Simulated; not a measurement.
Input and command of a calculation (plane waves; scalar-relativistic PAW potentials unless the input names others):

```yaml
crystal:
  lattice:
    - [6.7842393685, 0.0, 0.0]
    - [-3.3921196843, 5.8753236385, 0.0]
    - [0.0, 0.0, 2.9923402434]
  atoms:
    - { symbol: Rb, position: [0.3333333333, 0.6666666667, 0.5] }
    - { symbol: Rb, position: [0.6666666667, 0.3333333333, 0.5] }
    - { symbol: Nb, position: [0.0, 0.0, 0.0] }
kpoints:
  mp_grid: { grid: [12, 12, 16] }
hamiltonian:
  xc: r2scan
scf:
  occupations: { method: gaussian, width: 0.1 }
output:
  forces: true
  eigenvalues: true
  stress: true
relax:
  adjacent_minimum: "off"
  f_tol: 0.01
  max_steps: 80
  cell: { stress_tol: 0.05 }
```

```bash
dft run input.yaml --threads 1 --pin off --max-ram 2560MiB --backend cpu --events-out ev --progress --plain --runs-dir out
```

Abridged log:
```
Basis set: ecut = 500 eV, 3047 PW (Γ), exchange–correlation on 200×200×96 points (64 copies of the dense FFT grid, shifted against one another)
Bands: 20, of which v1, the nominal top of the filled ones, is band 16 counted from 1 (15 counted from 0)
Symmetry: 24 space group operations
k-points: 171 of 2304
SCF iter   1: F=—  HF=-11114.673337 eV  |F-HF|=—  |Δ(HF+E_count)|=         —  Δρ=8.33e-3  dr2=1.03e-1  dr2_τ=1.81e-2  ethr=1.77e-3  ⟨swp⟩=6.8  Hψ=17683  notcnv=0
SCF iter   2: F=—  HF=-11114.695436 eV  |F-HF|=—  |Δ(HF+E_count)|=   2.21e-2  Δρ=3.05e-3  dr2=8.76e-3  dr2_τ=4.04e-3  ethr=3.34e-4  ⟨swp⟩=2.2  Hψ=6396  notcnv=0  defer=37
SCF iter   3: F=—  HF=-11114.698135 eV  |F-HF|=—  |Δ(HF+E_count)|=   2.70e-3  Δρ=1.74e-3  dr2=2.85e-3  dr2_τ=1.04e-4  ethr=2.83e-5  ⟨swp⟩=1.9  Hψ=4210  notcnv=0  defer=37
SCF iter   4: F=—  HF=-11114.700024 eV  |F-HF|=—  |Δ(HF+E_count)|=   1.89e-3  Δρ=3.50e-4  dr2=2.55e-4  dr2_τ=1.41e-5  ethr=9.19e-6  ⟨swp⟩=2.0  Hψ=4098  notcnv=0  defer=37
SCF iter   5: F=—  HF=-11114.700143 eV  |F-HF|=—  |Δ(HF+E_count)|=   1.19e-4  Δρ=1.13e-4  dr2=6.10e-5  dr2_τ=2.67e-6  ethr=8.21e-7  ⟨swp⟩=2.6  Hψ=5169  notcnv=0  defer=37
SCF iter   6: F=—  HF=-11114.700134 eV  |F-HF|=—  |Δ(HF+E_count)|=   9.19e-6  Δρ=4.53e-5  dr2=8.77e-6  dr2_τ=3.45e-7  ethr=1.97e-7  ⟨swp⟩=1.9  Hψ=3764  notcnv=0  defer=37
SCF iter   7: F=—  HF=-11114.700133 eV  |F-HF|=—  |Δ(HF+E_count)|=   8.33e-7  Δρ=1.59e-5  dr2=5.13e-7  dr2_τ=1.63e-8  ethr=2.83e-8  ⟨swp⟩=2.0  Hψ=4081  notcnv=0  defer=37
SCF iter   8: F=-11114.700133 eV  HF=-11114.700133 eV  |F-HF|=4.10e-8  |Δ(HF+E_count)|=   2.21e-7  Δρ=5.87e-6  dr2=9.31e-8  dr2_τ=3.12e-9  ethr=3.23e-10  ⟨swp⟩=7.7  Hψ=16906  notcnv=0
SCF 1 converged in 8 iterations: F = -11114.700133 eV  dr2 = 9.31e-8
relax step   1: F+E_penalty+E_count = -11114.70013340 eV  Δ(F+E_penalty+E_count) = +0.000e0 eV  max|allowed force component| = 2.005e-17 eV/Å  Δτ_max = 0.0000 Å  P = -0.420 GPa  Ω = 119.273 Å³  (8 SCF iters, dr2 threshold 1.00e-7 eV, accepted)
Crystal: 3 atoms, lattice volume = 116.820 Å³
Basis set: ecut = 500 eV, 2999 PW (Γ), exchange–correlation on 200×200×96 points (64 copies of the dense FFT grid, shifted against one another)
Initial density: handed on by an earlier stage of this run
Initial wavefunctions: those handed on with the density
   ...
SCF iter   5: F=-11114.704402 eV  HF=-11114.704402 eV  |F-HF|=3.93e-9  |Δ(HF+E_count)|=   3.04e-8  Δρ=3.56e-6  dr2=2.14e-8  dr2_τ=4.94e-10  ethr=8.48e-11  ⟨swp⟩=3.8  Hψ=13638  notcnv=0
SCF 4 converged in 5 iterations: F = -11114.704402 eV  dr2 = 2.14e-8
relax step   4: F+E_penalty+E_count = -11114.70440228 eV  Δ(F+E_penalty+E_count) = -7.534e-5 eV  max|allowed force component| = 1.850e-17 eV/Å  Δτ_max = 0.0000 Å  P = +0.001 GPa  Ω = 116.788 Å³  energy of the carried Pulay correction = +4.251e-4 eV  (5 SCF iters, dr2 threshold 2.63e-8 eV, accepted)
Initial wavefunctions: pseudopotential atomic-orbital guess (no wavefunctions were taken with the density)
SCF iter   1: F=—  HF=-11114.703990 eV  |F-HF|=—  |Δ(HF+E_count)|=         —  Δρ=3.36e-5  dr2=1.60e-7  dr2_τ=1.41e-6  ethr=5.31e-7  ⟨swp⟩=3.2  Hψ=27926  notcnv=0
SCF iter   2: F=—  HF=-11114.703990 eV  |F-HF|=—  |Δ(HF+E_count)|=   2.46e-7  Δρ=1.79e-5  dr2=5.26e-8  dr2_τ=5.87e-8  ethr=5.16e-10  ⟨swp⟩=3.0  Hψ=7573  notcnv=0
SCF iter   3: F=—  HF=-11114.703990 eV  |F-HF|=—  |Δ(HF+E_count)|=   1.33e-7  Δρ=1.87e-6  dr2=5.20e-9  dr2_τ=8.28e-10  ethr=1.70e-10  ⟨swp⟩=2.0  Hψ=5630  notcnv=0
SCF iter   4: F=—  HF=-11114.703990 eV  |F-HF|=—  |Δ(HF+E_count)|=   1.41e-9  Δρ=8.00e-7  dr2=1.94e-9  dr2_τ=1.27e-10  ethr=1.68e-11  ⟨swp⟩=2.0  Hψ=4089  notcnv=0
SCF iter   5: F=—  HF=-11114.703990 eV  |F-HF|=—  |Δ(HF+E_count)|=  4.40e-10  Δρ=4.34e-7  dr2=4.08e-10  dr2_τ=3.62e-11  ethr=6.27e-12  ⟨swp⟩=2.0  Hψ=4087  notcnv=0
SCF iter   6: F=—  HF=-11114.703990 eV  |F-HF|=—  |Δ(HF+E_count)|=  1.04e-10  Δρ=1.75e-7  dr2=6.47e-11  dr2_τ=4.40e-12  ethr=1.32e-12  ⟨swp⟩=3.0  Hψ=6239  notcnv=0
SCF iter   7: F=-11114.703990 eV  HF=-11114.703990 eV  |F-HF|=1.82e-12  |Δ(HF+E_count)|=  1.27e-11  Δρ=6.40e-8  dr2=5.99e-12  dr2_τ=5.25e-13  ethr=1.00e-12  ⟨swp⟩=6.4  Hψ=15171  notcnv=0
SCF 5 converged in 7 iterations: F = -11114.703990 eV  dr2 = 5.99e-12
SCF converged after 7 iterations
Free energy (F): -11114.703990 eV
Harris-Foulkes:  -11114.703990 eV  (|F-HF|=1.82e-12)
Internal energy: -11114.675538 eV  (E = F + TS)
E sigma→0 (E₀):  -11114.689764 eV
Entropy (-TS):   -0.028452 eV (-9.484 meV/atom)
Fermi energy:    6.788377 eV
--- Forces (eV/Å), atoms counted from 1 ---
  atom   1  Rb     0.00000000     0.00000000     0.00000000
  atom   2  Rb     0.00000000     0.00000000     0.00000000
  atom   3  Nb     0.00000000     0.00000000     0.00000000
--- Stress (GPa, compression-positive) ---
        0.003012       0.000000       0.000000
        0.000000       0.003012       0.000000
        0.000000       0.000000      -0.008132
  P = ⅓ Tr σ = -0.0007 GPa (-0.007 kbar)
--- Relaxed structure (4 steps of the walk, 4 accepted, 1 SCFs on fresh bases) ---
  F+E_penalty+E_count = -11114.70398996 eV   max|allowed force component| = 4.318e-17 eV/Å   (the final SCF, on the basis selected at the relaxed cell)
  cell:  # Å, volume = 116.7881 Å³
    - [6.74642668, 0.0, 0.0]
    - [-3.37321334, 5.84257689, 0.0]
    - [0.0, 0.0, 2.96292251]
  atoms:
    - { symbol: Rb, position: [0.33333333, 0.66666666, 0.5] }
    - { symbol: Rb, position: [0.66666666, 0.33333333, 0.5] }
    - { symbol: Nb, position: [0.0, 0.0, 0.0] }
```

Apart from outputs and empty bands, the input differs from a reference run on usual settings in hamiltonian.xc: "pbe" → "r2scan"; basis.ecutwfc: 420 → not typed. The reference, at the same start, ended its own course with a relaxed volume of 39.30 Å³/atom, pressure 0.00 GPa, largest force 0.000 eV/Å, no gap on the mesh. This run converged in 31 SCF iterations over all its steps (reference: 28) with a total energy on another zero, a relaxed volume of 38.93 Å³/atom, pressure 0.00 GPa, largest force 0.000 eV/Å, no gap on the mesh.

It took 3 min on 1 thread of Intel(R) Xeon(R) Platinum 8488C (Sapphire Rapids), on a shared host, peak memory 0.96 GiB.